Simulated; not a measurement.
Method: DFT PBE, scalar-relativistic, plane waves, PAW. All cells share a 420 eV cutoff and Γ-centred k meshes spaced about 0.3 Å⁻¹ or finer (0.25 for metals, 2π included). No spin polarisation.

All energies are static (0 K, no zero-point motion).

Two relaxed structures of WBr4Cl2:

A.

```
W Br Cl
1.0
    -3.62007    3.62007    6.35606
     3.62007   -3.62007    6.35606
     3.62007    3.62007   -6.35606
W Br Cl
1 4 2
Direct
  0.00000 0.00000 0.00000
  0.28951 0.28951 0.36096
  0.71049 0.07145 0.00000
  0.92855 0.92855 0.63904
  0.07145 0.71049 0.00000
  0.75000 0.25000 0.50000
  0.25000 0.75000 0.50000
```

B.

```
W Br Cl
1.0
     8.71110    0.00000    0.00000
     0.00000    3.38597    0.00000
    -4.09432    0.00000    8.06081
W Br Cl
1 4 2
Direct
  0.50000 0.00000 0.50000
  0.72783 0.50000 0.68486
  0.62922 0.00000 0.31432
  0.27217 0.50000 0.31513
  0.37078 0.00000 0.68568
  0.00000 0.00000 0.00000
  0.00000 0.50000 0.50000
```

Question: Which form is favoured at zero pressure, and by what margin per atom?

Answer: A is lower, by 95 meV/atom. A has space group I-42m (No. 121), 47.6 Å³/atom and a gap of 0.45 eV on its mesh; B has space group P2/m (No. 10), 34.0 Å³/atom and no gap. Counting Br or Cl atoms around W (for each partner element, those within 1.25 times its shortest distance or 1.15 times the sum of covalent radii, where it is the nearest in units of that sum or under 1.3), A has W 4 and B has W 6. In A, W is surrounded by 4 Br at 2.31 Å; around Br lie 1 W at 2.31 Å and 2 Cl at 3.20 Å; Cl has 4 Br at 3.20 Å (long contacts). In B, W is surrounded by 2 Br at 2.41 Å and 4 Br at 2.57 Å; Br on its first site has 2 W at 2.57 Å, 2 Cl at 3.24 Å, 6 Br at 3.39–3.54 Å and 1 Cl at 3.46 Å; Cl on its first site is surrounded by 4 Br at 3.24 Å and 2 Cl at 3.39 Å (long contacts); 2 more sites not described. Both come from trial cells of a structure search, whose lowest cell (P1, 38.0 Å³/atom) lies 0.39 eV/atom below the lower of the two.

Weakly bound directions are ill-defined at this level, which has no dispersion term (I-42m, P2/m), and this can change margins and order among such cells. These runs have no spin–orbit coupling, which can matter for W. Kohn–Sham gaps at this level usually fall short of measured ones. A magnetic state wasn't ruled out in cells without spin, among them P2/m. Cells relaxed within their symmetry can be saddle points. Some structure types and database cells were kept out of the candidates from the start, so a known form may be missing.

Cost: 3 of the runs behind this (PBE cell relaxation; inputs of 7 atoms) took 58 s to 2.8 min of wall time each, on 1 to 4 threads of Arm Neoverse V1. Launch command of the longest: `dft run input.yaml --threads 1 --pin off --max-ram 2560MiB --backend cpu --events-out ev --progress --plain --runs-dir out`. The hosts were shared, so the times are rough. The program was a development build.
